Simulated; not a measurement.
Here is an unrelaxed guess for PdPt3Se8.

```
Pd Pt Se
1.0
     3.94547    0.00000    0.00000
    -1.97273    3.41688    0.00000
     0.00000    0.00000   21.45216
Pd Pt Se
1 3 8
Direct
  0.00000 0.00000 0.50000
  0.00000 0.00000 0.75000
  0.00000 0.00000 0.00000
  0.00000 0.00000 0.25000
  0.33333 0.66667 0.81250
  0.33333 0.66667 0.06250
  0.33333 0.66667 0.31250
  0.33333 0.66667 0.56250
  0.66667 0.33333 0.93750
  0.66667 0.33333 0.18750
  0.66667 0.33333 0.43750
  0.66667 0.33333 0.68750
```

The calculation used DFT PBE, scalar-relativistic, plane waves, PAW. Settings: cutoff 420 eV, Γ-centred mesh 6×6×1 on the computed 12-atom cell, Gaussian smearing of 0.10 eV; no spin polarisation.

The zero of energy is the elements' standard structures at the same level; no fitted shifts are applied.

Question: What does a single point on this coarse mesh give?

Answer: The pressure is -9.4 GPa (the mean over three directions, positive in compression), the largest force is 1.07 eV/Å, and the energy is −0.27 eV/atom against the elements. The shortest distance is 2.64 Å.

Question: Is it a good guess?

Answer: A fair one: relaxing gains about 0.09 eV/atom in 23 ionic steps and ends at −0.363 eV/atom on the finer mesh. The symmetry stays P-3m1 (No. 164). The volume per atom grows by 5.4 %, from 24.1 to 25.4 Å³. The shortest distance goes from 2.64 Å (Pd–Se and Pt–Se) to 2.53 Å (Pd–Se). The ratio c/a of the conventional cell changes by a factor of 1.23. Conventional cell: a = 3.752 Å, c = 25.001 Å. Pd has 6 Se at 2.53 Å; Pt on a site of symmetry 3m is surrounded by 6 Se at 2.53 Å; Se on its first site has 3 Pt at 2.53 Å; 4 more sites not described.

The last run used a 12×12×2 mesh (in the run's order of axes) for its 12-atom cell and Gaussian smearing of 0.02 eV. Weakly bound directions are ill-defined at this level, which has no dispersion term. These runs have no spin–orbit coupling, which can matter for Pt. The reference form of Se is held partly by dispersion forces, which this level lacks. The relaxation can't lower the symmetry of the start, and the grade says only how near the guess is to its own end. Symmetry constrained the relaxation, so the result can be a saddle point.

Wall-clock times with 12 atoms in the input, where recorded: PBE single point (2 runs), 5.7 to 20 s each; PBE cell relaxation (3 runs), 63 s to 6.1 min each. They ran on 4 threads of Intel Xeon at 2.7 GHz. Launch command: `dft run input.yaml --threads 4 --pin off --max-ram 8192MiB --backend cpu --events-out ev --progress --plain --runs-dir out`. This isn't a like-for-like benchmark. The hosts were shared, so the times are rough. The program was a development build.
